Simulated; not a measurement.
Theory: DFT PBE, scalar-relativistic, plane waves, PAW. Cutoff 420 eV, Γ-centred meshes of about 0.25 Å⁻¹ or finer for metals and 0.3 Å⁻¹ for insulators (2π included), Gaussian smearing. No spin polarisation.

All energies are static (0 K, no zero-point motion).

Two forms of La2Y2O were relaxed alike.

A.

```
La Y O
1.0
    -2.40021    2.40021    5.87467
     2.40021   -2.40021    5.87467
     2.40021    2.40021   -5.87467
La Y O
2 2 1
Cartesian
  0.0000 0.0000 2.6816
  0.0000 0.0000 9.0677
  0.0000 2.4002 0.0000
  2.4002 0.0000 0.0000
  0.0000 0.0000 0.0000
```

B.

```
La Y O
1.0
     3.73369    0.00000    0.00000
    -1.86684    3.23347    0.00000
     0.00000    0.00000   12.21274
La Y O
2 2 1
Direct
  0.00000 0.00000 0.51558
  0.33333 0.66667 0.75839
  0.33333 0.66667 0.25023
  0.00000 0.00000 0.01225
  0.00000 0.00000 0.19855
```

**Question.** Which would you expect to be lower, and how large is the difference?

**Answer.** They are level within the accuracy (2 meV/atom apart, with A the lower in these runs). A has space group I4/mmm (No. 139), 27.1 Å³/atom and no gap on its mesh; B has space group P3m1 (No. 156), 29.5 Å³/atom and no gap. Counting La or Y atoms around O (for each partner element, those within 1.25 times its shortest distance or 1.15 times the sum of covalent radii, where it is the nearest in units of that sum or under 1.3), A has O 6 and B has O 4. In A, around La lie 1 O at 2.68 Å, 4 La at 3.43 Å, 4 Y at 3.60 Å and 4 Y at 3.99 Å; Y is surrounded by 2 O at 2.40 Å, 4 Y at 3.39 Å, 4 La at 3.60 Å and 4 La at 3.99 Å; O has 4 Y at 2.40 Å and 2 La at 2.68 Å. In B, around La on its first site lie 9 La at 3.67–3.73 Å, 1 O at 3.87 Å and 3 Y at 3.89 Å; Y on its first site has 3 O at 2.25 Å, 9 Y at 3.62–3.73 Å and 3 La at 3.89 Å; O is surrounded by 4 Y at 2.25–2.28 Å, 6 O at 3.73 Å and 1 La at 3.87 Å; 2 more sites not described. Both come from trial cells of a structure search, whose lowest cell (I4/mmm, 27.4 Å³/atom) lies 23 meV/atom below the lower of the two.

For metals, differences of a few meV/atom aren't resolved. Cells relaxed within their symmetry can be saddle points. Some types were kept out of the candidates beforehand, so the set may lack a known form.

Run times: 3 of the runs behind this (PBE cell relaxation; inputs of 5 atoms) took 66 s to 3.3 min of wall time each, on one thread of Arm Neoverse V2. Launch command: `dft run input.yaml --threads 1 --pin off --max-ram 2560MiB --backend cpu --events-out ev --progress --plain --runs-dir out`. The hosts were shared, so the times are rough. The program was a development build.
